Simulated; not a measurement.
Ta₂O₅ at a changed volume: O-17 NMR of the central transition

Cell: a structure deposited in the COD, relaxed with PBE at fixed cell and then changed (volume scaled by 0.96, ions relaxed).

```cif
data_Ta2O5
_symmetry_space_group_name_H-M 'Pccm'
_symmetry_Int_Tables_number 49
_cell_length_a 3.6273
_cell_length_b 6.1330
_cell_length_c 7.6887
_cell_angle_alpha 90.000
_cell_angle_beta 90.000
_cell_angle_gamma 90.000
loop_
_atom_site_label
_atom_site_type_symbol
_atom_site_symmetry_multiplicity
_atom_site_Wyckoff_symbol
_atom_site_fract_x
_atom_site_fract_y
_atom_site_fract_z
Ta1 Ta 2 b 0.5000 0.5000 0.5000
Ta3 Ta 2 a 0.0000 0.0000 0.5000
O5 O 4 q 0.9991 0.6775 0.5000
O9 O 2 h 0.5000 0.5000 0.7500
O11 O 2 d 0.5000 0.0000 0.5000
O13 O 2 e 0.0000 0.0000 0.7500
```

One atom of each set is listed.

Computed with an electronic-structure code: DFT, PBE, plane waves and PAW (field gradients read without the response of the frozen cores, which leaves them typically 4 to 6 % off), scalar-relativistic, 420 eV cutoff, Γ-centred 6×4×3 k-points, Fermi–Dirac smearing 0.02 eV.

O-17 has I = 5/2 and Q = -25.58 mb (Pyykkö 2018); at 11.7 T its Larmor frequency is ν₀ = 67.6 MHz. Only the quadrupole interaction is simulated: positions count from each site's isotropic chemical shift, and J coupling is left out, as are shift anisotropy and dipolar coupling, which fast spinning averages.

Problem. What does the O-17 spectrum (fast magic-angle spinning) show for each site?

Solution. 

```tsv
site	first shell	C_Q (MHz)	η	P_Q (MHz)	δ_QIS (ppm)	breadth (kHz)
O5	3 Ta at 1.98–2.12 Å	-3.90	0.44	4.02	-21.2	3.33
O9	2 Ta at 1.92 Å, angle 180°	-1.66	0.83	1.84	-4.46	0.681
O11	2 Ta at 1.81 Å, angle 180°	-4.64	0.18	4.67	-28.6	4.35
O13	2 Ta at 1.92 Å, angle 180°	1.31	0.68	1.41	-2.62	0.407
```

δ_QIS = −(ν_Q²/30ν₀²)[I(I+1) − 3/4](1 + η²/3) × 10⁶ ppm with ν_Q = 3|C_Q|/[2I(2I−1)]; it falls as 1/B₀² in ppm, and the breadth as 1/B₀ in kHz.

This high-symmetry form of Ta2O5 is unstable when cold, to bending of the straight metal–oxygen–metal chains of this idealised model. The symmetry of the cell holds that distortion back, wholly or in part, and it would change the field gradients, the more the larger the distortion. Without spin–orbit coupling the gradients at and beside Ta can be off by some per cent, at some sites by more. With a gap of 0.4 eV on this mesh, the gradients can still move by some per cent as the k-mesh gets denser. At this changed cell the PBE pressure is 20 GPa.

The relaxation (3 steps) took 33 s of wall time (33 s of CPU time) and 0.59 GiB at its peak, on 1 thread of Intel Xeon Platinum 8488C (Sapphire Rapids) (x86_64; 8 cores open to the job, memory cap 3.0 GiB, no GPU), a shared host with a load of 0.4 a core.
